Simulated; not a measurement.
Theory: DFT PBE, scalar-relativistic, plane waves, PAW. All cells share a 420 eV cutoff and Γ-centred k meshes spaced about 0.3 Å⁻¹ or finer (0.25 for metals, 2π included). No spin polarisation.

These are static total energies at zero pressure.

Compare these two cells of GeSb2Te4, each relaxed at this level.

A.

```yaml
crystal:
  lattice:
    - [6.12707, 0.00000, 0.00000]
    - [0.00000, 6.12707, 0.00000]
    - [0.00000, 0.00000, 6.06683]
  atoms:
    - { symbol: Ge, position: [0.00000, 0.00000, 0.00000] }
    - { symbol: Sb, position: [0.00000, 0.50000, 0.50000] }
    - { symbol: Sb, position: [0.50000, 0.00000, 0.50000] }
    - { symbol: Te, position: [0.00000, 0.50000, 0.00000] }
    - { symbol: Te, position: [0.50000, 0.00000, 0.00000] }
    - { symbol: Te, position: [0.00000, 0.00000, 0.50000] }
    - { symbol: Te, position: [0.50000, 0.50000, 0.50000] }
```

B.

```yaml
crystal:
  lattice:
    - [0.00000, 6.35363, 6.35363]
    - [6.35363, 0.00000, 6.35363]
    - [6.35363, 6.35363, 0.00000]
  atoms:
    - { symbol: Ge, position: [0.75000, 0.75000, 0.75000] }
    - { symbol: Ge, position: [0.50000, 0.50000, 0.50000] }
    - { symbol: Sb, position: [0.12500, 0.12500, 0.12500] }
    - { symbol: Sb, position: [0.62500, 0.12500, 0.12500] }
    - { symbol: Sb, position: [0.12500, 0.62500, 0.12500] }
    - { symbol: Sb, position: [0.12500, 0.12500, 0.62500] }
    - { symbol: Te, position: [0.88072, 0.35785, 0.88072] }
    - { symbol: Te, position: [0.88072, 0.88072, 0.88072] }
    - { symbol: Te, position: [0.88072, 0.88072, 0.35785] }
    - { symbol: Te, position: [0.35785, 0.88072, 0.88072] }
    - { symbol: Te, position: [0.89215, 0.36928, 0.36928] }
    - { symbol: Te, position: [0.36928, 0.89215, 0.36928] }
    - { symbol: Te, position: [0.36928, 0.36928, 0.89215] }
    - { symbol: Te, position: [0.36928, 0.36928, 0.36928] }
```

Question: Which is lower in energy, and by how much?

Answer: B is lower, by 83 meV/atom. A has space group P4/mmm (No. 123), 32.5 Å³/atom and no gap on its mesh; B has the spinel type, space group Fd-3m (No. 227), 36.6 Å³/atom and a gap of 0.53 eV. Counting all near atoms (for each partner element, those within 1.25 times its shortest distance or 1.15 times the sum of covalent radii, where it is the nearest in units of that sum or under 1.3; a slash parts the counts of unlike sites), A has Ge 6, Sb 6, Te 4/6 and B has Ge 4, Sb 6, Te 4. The lower one is the more open, so pressure narrows the difference. In A, Ge is surrounded by 6 Te at 3.03–3.06 Å; around Sb lie 6 Te at 3.03–3.06 Å; around Te on a site of symmetry mmm lie 2 Sb at 3.03 Å and 2 Ge at 3.06 Å; 2 more sites not described. In B, Ge has 4 Te at 2.88 Å; Sb has 6 Te at 3.11 Å; around Te lie 1 Ge at 2.88 Å and 3 Sb at 3.11 Å. Both come from trial cells of a structure search, whose lowest cell (R-3m, 32.4 Å³/atom) lies 92 meV/atom below the lower of the two.

Spin–orbit coupling, which can matter for Sb and Te, is left out. Kohn–Sham gaps at this level usually fall short of measured ones. The missing spin–orbit coupling can work the other way here. With atoms moved at random, B came back. A had no clear such test and can be a saddle point. Some structure types and database cells were kept out of the candidates from the start, so a known form may be missing.

Timing: 3 of the runs behind this (PBE cell relaxation; inputs of 7 to 14 atoms) took 2.7 to 11 min of wall time each, on one thread of Intel Xeon at 2.7 GHz. Launch command: `dft run input.yaml --threads 1 --pin off --max-ram 2560MiB --backend cpu --events-out ev --progress --plain --runs-dir out`. The hosts were shared with other jobs. The program was a development build.
